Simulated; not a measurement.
WC:

```
W C
1.0
     1.64035   -2.11804    0.00000
     1.64035    2.11804    0.00000
     0.00000    0.00000    4.30942
W C
1 1
Direct
  0.50000 0.50000 0.50000
  0.00000 0.00000 0.00000
```

The cell was built by a generator and needn't be a form met in nature.

```yaml
Program: an electronic-structure code
Task: relaxation of cell and atoms
Functional: LDA
Potentials_or_basis: built-in PAW
Cutoff: "420 eV (not typed: the program's choice for these potentials)"
k_mesh: 10 × 10 × 6
Occupations: fermi-dirac, width 0.05 eV
Spin: no spin polarisation
```

At the start: volume 14.97 Å³/atom.

**Question.** Where does the relaxation end?

**Answer.** It ends after 18 steps and the volume is 11.13 Å³/atom (-25.7 %); space group Cmmm (No. 65, to 0.05 Å).

Step by step:
```tsv
step	energy change (eV)	largest force (eV/Å)	volume (Å³)
1	0.0000	0.0000	29.94
2	-0.8986	0.0000	27.33
3	-1.7382	0.0000	25.04
4	-2.5047	0.0000	23.22
5	-3.2082	0.0000	22.08
6	-3.7944	0.0000	21.05
7	-4.1964	0.0000	21.05
8	-4.3501	0.0000	21.41
9	-4.4501	0.0000	21.81
10	-4.4564	0.0000	22.17
11	-4.4590	0.0000	22.18
12	-4.4594	0.0000	22.10
13	-4.4593	0.0000	22.11
14	-4.4722	0.0000	22.11
15	-4.4732	0.0000	22.24
16	-4.4732	0.0000	22.26
17	-4.4732	0.0000	22.26
18	-4.4734	0.0000	22.26
```

Final structure:
```xyz
2
Lattice="1.4620 -2.5498 0.0000 1.4620 2.5498 0.0000 0.0000 0.0000 2.9857" Properties=species:S:1:pos:R:3 pbc="T T T"
W     1.4620    0.0000    1.4929
C     0.0000    0.0000    0.0000
```

Caveat: the volume moved by over 15 %; the plane-wave basis is chosen anew once the cell has moved, so the energies of steps on either side of that aren't comparable; the pressure holds a Pulay correction of +0.3 GPa for the finite cutoff; the PAW data sets come from PBE, with cores solved anew for the run's functional, which leaves a small shift of forces and pressure.

Timing: the LDA cell relaxation behind this (2 atoms in its input) took 28 s of wall time on 2 threads of Arm Neoverse V1, with a peak memory of 0.34 GiB. Launch command: `dft run input.yaml --threads 2 --pin off --max-ram 5632MiB --backend cpu --events-out ev --progress --plain --runs-dir out`. The host was shared, so the time is rough. The program was a development build.
